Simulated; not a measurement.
Level of theory: DFT PBE, scalar-relativistic, plane waves, PAW. All cells share a 420 eV cutoff and Γ-centred k meshes spaced about 0.3 Å⁻¹ or finer (0.25 for metals, 2π included). No spin polarisation.

Relaxed structures of Zr₄GeIr₂, with energies over the first row. Coordination counts Ir or Zr atoms around Ge (for each partner element, those within 1.25 times its shortest distance or 1.15 times the sum of covalent radii, where it is the nearest in units of that sum or under 1.3; a plus sign parts groups by distance over the sum of covalent radii).

| # | form | sites | V (Å³/atom) | coordination | ΔE (meV/atom) |
| --- | --- | --- | --- | --- | --- |
| 1 | P4/mmm | Zr 4i; Ge 1c; Ir 1a, 1d | 20.2 | Ge 8+6 | 0 |
| 2 | P-3m1 | Zr 2d, 2d; Ge 1b; Ir 2c | 21.8 | Ge 6 | 87 |

A further structure, relaxed alike:

```cif
data_structure
_symmetry_space_group_name_H-M 'P4/mmm'
_symmetry_Int_Tables_number 123
_cell_length_a 6.9378
_cell_length_b 6.9378
_cell_length_c 3.0103
_cell_angle_alpha 90.000
_cell_angle_beta 90.000
_cell_angle_gamma 90.000
_cell_volume 144.90
loop_
_atom_site_label
_atom_site_type_symbol
_atom_site_symmetry_multiplicity
_atom_site_Wyckoff_symbol
_atom_site_fract_x
_atom_site_fract_y
_atom_site_fract_z
_atom_site_occupancy
Zr1 Zr 4 j 0.73390 0.73390 0.00000 1
Ge1 Ge 1 a 0.00000 0.00000 0.00000 1
Ir1 Ir 2 e 0.00000 0.50000 0.50000 1
```

Q: Place it among the others.

A: It is the highest, 200 meV/atom above row 1, with space group P4/mmm (No. 123) and 20.7 Å³/atom. Counting Ir or Zr atoms around Ge, this cell has Ge 4 and row 1 has Ge 8+6. Around Zr lie 1 Ge at 2.61 Å, 4 Ir at 2.88 Å, 2 Zr at 3.01 Å, 2 Zr at 3.25 Å and 2 Zr at 3.69 Å; around Ge lie 4 Zr at 2.61 Å, 2 Ge at 3.01 Å and 8 Ir at 3.78 Å; Ir has 8 Zr at 2.88 Å, 2 Ir at 3.01 Å and 4 Ge at 3.78 Å.

These runs have no spin–orbit coupling, which can matter for Ir. Trial moments fell under 0.15 μB along the way in P4/mmm and P-3m1; another start might hold them. With atoms moved at random, row 1 (by 107 meV/atom) fell into a lower structure and row 2 came back. The further cell had no clear such test and can be a saddle point.

Wall time of the runs, where recorded: PBE single point (3 runs, 7 atoms), 47 to 59 s each on one thread; PBE cell relaxation (3 runs, 7 atoms), 2.5 to 4.4 min each on one thread; PBE phonon run, 18 min on 3 threads. They ran on Intel Xeon at 2.7 GHz. Launch command of the longest: `dft run input.yaml --threads 3 --pin off --max-ram 7680MiB --backend cpu --events-out ev --progress --plain --runs-dir out`. The times give a sense of scale, and aren't a controlled comparison. The hosts were shared, and the program was a development build.
